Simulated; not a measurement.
**LaGe: relaxation**

input.yaml:

```yaml
crystal:
  lattice:
    - [-4.33970916, -0.08955437, 0.09356516]
    - [-0.1051296, -5.0615377, -0.01436202]
    - [-0.07659512, 2.54765807, 5.86593365]
  atoms:
    - { symbol: Ge, position: [0.753691, 0.07742, 0.132948] }
    - { symbol: Ge, position: [0.249189, 0.943656, 0.866329] }
    - { symbol: La, position: [0.746203, 0.355112, 0.719602] }
    - { symbol: La, position: [0.236306, 0.656984, 0.269908] }
kpoints:
  mp_grid: { grid: [4, 4, 3], shift: [0.0, 0.5, 0.5] }
magnetization:
  spin_polarized: false
scf:
  occupations: { method: fermi_dirac }
  lower_state_search: "off"
hamiltonian:
  pseudopotentials: { kind: paw }
  xc: r2scan
basis:
  ecutwfc: 500
  fft_grid_basis: typed
relax:
  max_steps: 40
  cell: { p_target: 0.0 }
output:
  forces: true
  stress: true
  eigenvalues: true
  bader: true
  populations: true
  elf: true
  write_potential: true
  volumetric_format: npy
  dos:
    e_range: [-12, 8]
    de: 0.05
    projected: { site_lists: { Ge: [Ge], La: [La] } }
checkpoint:
  read: saved_state
```

Run with:

```bash
dft run input.yaml --threads 2 --pin off --max-ram 2560MiB --backend cpu --events-out ev --progress --plain --runs-dir out
```

Origin of the cell: a known structure type with other elements, at an estimated volume, so it need not be a known compound.

The smearing width isn't typed, so it takes its default of 0.1 eV.

The saved state is a converged single point of the same cell.

Steps («new basis» is an SCF on plane waves selected anew at the same cell):

```csv
step,ΔF (meV/atom),max force component (eV/Å),P (GPa),volume (Å³),SCF iterations,step was
1,0.0,0.619,-7.52,128.57,6,accepted
2,-151.4,0.440,-3.95,116.47,8,accepted
3,-197.8,0.095,0.75,107.55,8,accepted
4,-199.6,0.025,-0.10,108.99,6,accepted
5,-199.8,0.016,-0.01,108.84,6,accepted
6,-199.8,0.004,0.01,108.80,6,accepted
7,-199.0,0.004,-0.01,108.80,7,new basis
```

The starting structure.

Space group P1 (No. 1); the run's cell has a = 4.342 Å, b = 5.063 Å, c = 6.396 Å, α = 113.62°, β = 88.65°, γ = 87.63°. Shortest distances: Ge–Ge 2.60 Å, Ge–La 3.30 Å.

The relaxed structure.

Space group P2_1/m (No. 11); the run's cell has a = 4.167 Å, b = 4.605 Å, c = 6.113 Å, α = 111.94°, β = 89.99°, γ = 90.00°. Shortest distances: Ge–Ge 2.72 Å, Ge–La 3.17 Å.

```
CELL_PARAMETERS angstrom
-4.16695 0.00260 -0.00015
-0.00272 -4.60500 0.00755
-0.00002 2.29300 5.66623
ATOMIC_POSITIONS crystal
Ge 0.74637 0.08613 0.15174
Ge 0.24630 0.93043 0.84264
La 0.74649 0.37190 0.72166
La 0.24623 0.64471 0.27274
```

| Item | Value |
| --- | --- |
| Free energy lowered by | 199.0 meV/atom |
| Volume change | -15.38 % |
| Final pressure | -0.01 GPa |
| Relaxation steps listed | 7 |
| Formation energy (elements under the same functional, gases as molecules, uncorrected) | -0.926 eV/atom |
| Gap on the mesh | none (metal) |

Caveats: no spin-orbit coupling, though heavy elements are present; the k mesh is coarse if the cell is a metal.

Time: 4.7 min on 2 threads of Arm Neoverse N1 (shared host), peak memory 0.72 GiB, from a saved density.
